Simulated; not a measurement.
## Infrared modes and screening in SnGeO4 (tetragonal HfO2 sites, P-4m2)

Perturbation theory with PBEsol in a plane-wave code on the PBEsol cell, ground state and force constants on a 6×6×4 mesh. (Calculated; spin-unpolarised; the phase may be known or hypothetical.)

Space group P-4m2 (No. 115), tetragonal; a = 3.386 Å, c = 5.574 Å in the conventional setting, 10.65 Å³ an atom. Around Sn lie 4 O at 1.96 Å; around Ge lie 8 O at 1.88–2.46 Å; around O lie 2 Sn at 1.96 Å and 2 Ge at 2.46 Å; around O lie 2 Ge at 1.88 Å.

```yaml
crystal:
  lattice:
    - [3.38558, 0.00000, 0.00000]
    - [0.00000, 3.38558, 0.00000]
    - [0.00000, 0.00000, 5.57379]
  atoms:
    - { symbol: Sn, position: [0.50000, 0.50000, 0.50000] }
    - { symbol: Ge, position: [0.00000, 0.00000, 0.00000] }
    - { symbol: O, position: [0.50000, 0.00000, 0.67884] }
    - { symbol: O, position: [0.00000, 0.50000, 0.85211] }
    - { symbol: O, position: [0.00000, 0.50000, 0.32116] }
    - { symbol: O, position: [0.50000, 0.00000, 0.14789] }
```

Optical modes without the longitudinal term:
```csv
ω (cm⁻¹),degeneracy,"IR intensity, summed over the level ((D/Å)²/amu)"
74,2,26.12
137,2,0.26
181,1,0.48
300,1,38.30
337,2,1.17
437,1,0.00
543,1,0.00
576,2,43.96
608,1,0.01
768,2,5.90
```

All optical modes at Γ are real, from 74 to 768 cm⁻¹ without the longitudinal term; this says nothing of other wave vectors. With the long-range field the highest mode reaches 792 cm⁻¹. By the program's warning the force constants, and with them frequencies and ε⁰, aren't converged on this mesh. Of the real levels 8 are infrared active, the strongest at 576 cm⁻¹.

The electronic dielectric tensor ε∞ is 5.87 along x and y, 5.57 along z. With the ions relaxed, ε⁰ is 88 along x and y, 20 along z. Born charges, averaged over directions: Sn +4.31, Ge +4.47, O -2.22 to -2.17 e.

For comparison, on the r2SCAN cell the mean ε∞ is 4.75 with r2SCAN (ground state on 6×6×4; least gap 1.56 eV in its run on 8×8×4 and the special points).

Spin-orbit coupling is left out, which matters wherever the heavy atoms make up the band edges.

Timing: 7 timed runs behind this took 4.8 to 82 s of wall time each (median 22 s), on 4 threads of Arm Neoverse V2. For example: PBE band structure (6 atoms), 4.8 s; r2SCAN single point (6 atoms), 8 s; PBEsol relaxation (6 atoms), 11 s; r2SCAN relaxation (6 atoms), 22 s; PBE relaxation (6 atoms), 63 s; PBEsol phonon run, 82 s. Launch command: `dft run input.yaml --threads 4 --pin off --max-ram 6451MiB --backend cpu --events-out ev --progress --plain --runs-dir out`. The times give a sense of scale, and aren't a controlled comparison. The hosts were shared, and the program was a development build.
